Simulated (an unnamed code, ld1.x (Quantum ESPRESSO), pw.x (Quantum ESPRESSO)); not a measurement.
**Cd (Z = 48): does the PAW potential hold in the solid?**

| Quantity | Value |
| --- | --- |
| Element | Cd |
| Generator | ld1.x (Quantum ESPRESSO) 7.5 |
| Type | PAW |
| Functional | PBE |
| Relativity | scalar-relativistic |
| Frozen core | [Kr] 4d10 |
| Valence charge | 2 |
| Reference configuration | 5s2 5p0 |
| Partial waves | 5s (bound): rcut 1.90, rcutus 2.55 bohr; 5s channel at 4.65 Ry: rcut 1.90, rcutus 2.55 bohr; 5p (bound, empty): rcut 2.70, rcutus 3.20 bohr; 5p channel at 0.2 Ry: rcut 2.70, rcutus 3.20 bohr; 5d channel at 0.2 Ry: rcut 2.40, rcutus 3.25 bohr |
| Local potential | all-electron potential smoothed inside 3.20 bohr (lloc = -1) |
| Core correction | Bessel-smoothed model core inside 1.56 bohr |
| Augmentation charge | PSQ, inside the norm-conserving radii |

Atomic tests: cutoffs needed: 6 Ry and 6 Ry (the cutoffs (Ry, on a coarse ladder) from which the occupation-weighted sum of valence levels, in a spherical-Bessel basis at the reference potential, stays within 10 and 1 mRy of its value at 400 Ry); ghost test: no extra level below or beside the all-electron valence levels (s, p, d, f tested) (spherical-Bessel basis up to 400 Ry, 20 bohr box); largest excitation error: -273 meV (all-electron minus pseudo) for 5s0 5p1, out of 5 test configurations.

Crystal test: bcc Cd in pw.x 7.5, no spin, 13³ k-points, Fermi–Dirac smearing 0.01 Ry, cutoffs 40/320 Ry. The reference is all-electron LAPW (unnamed code) with the same functional, mesh and smearing; V0 and B0 come from Birch–Murnaghan fits to the pressures at five volumes. Errors are pseudo minus all-electron; Δ is the rms difference of the E(V) curves that follow from these fits, minima aligned, over ±6 % about the mean V0. Mesh and smearing are coarse, so the numbers serve the comparison and aren't converged zero-temperature values; the lattice is a test structure that the element need not adopt.

| V (Å³/atom) | P all-electron (GPa) | P pseudo (GPa) |
| --- | --- | --- |
| 22.321 | 2.01 | -1.28 |
| 22.909 | 0.82 | -2.12 |
| 23.496 | -0.18 | -2.81 |
| 24.083 | -1.00 | -3.38 |
| 24.671 | -1.68 | -3.84 |

All-electron: a0 = 3.603 Å (V0 = 23.38 Å³/atom), B0 = 37.4 GPa.

Pseudopotential: mean pressure error (GPa): -2.68. The pressure does not cross zero within the volumes sampled, so no fit is given. The largest radius (3.25 bohr) exceeds half the bond length (2.95 bohr), so the spheres overlap, which is one possible source of error among others. This is a poor potential for the solid.

**Question.** At the middle volume, how do free energy and pressure move when the wave cutoff is lowered (ecutrho held at 320 Ry)?

**Answer.**

```
cutoff (Ry)  shift of F (meV/atom)  shift of P (GPa)
         18                   +0.3             -0.00
         24                   +0.1             -0.00
         32                   +0.0             -0.00
```

The run at the middle volume (84 k-points, 7 iterations) took about 8.9 s on one core of a shared host (Neoverse-V1, 32 threads, 247 GiB, load 14).
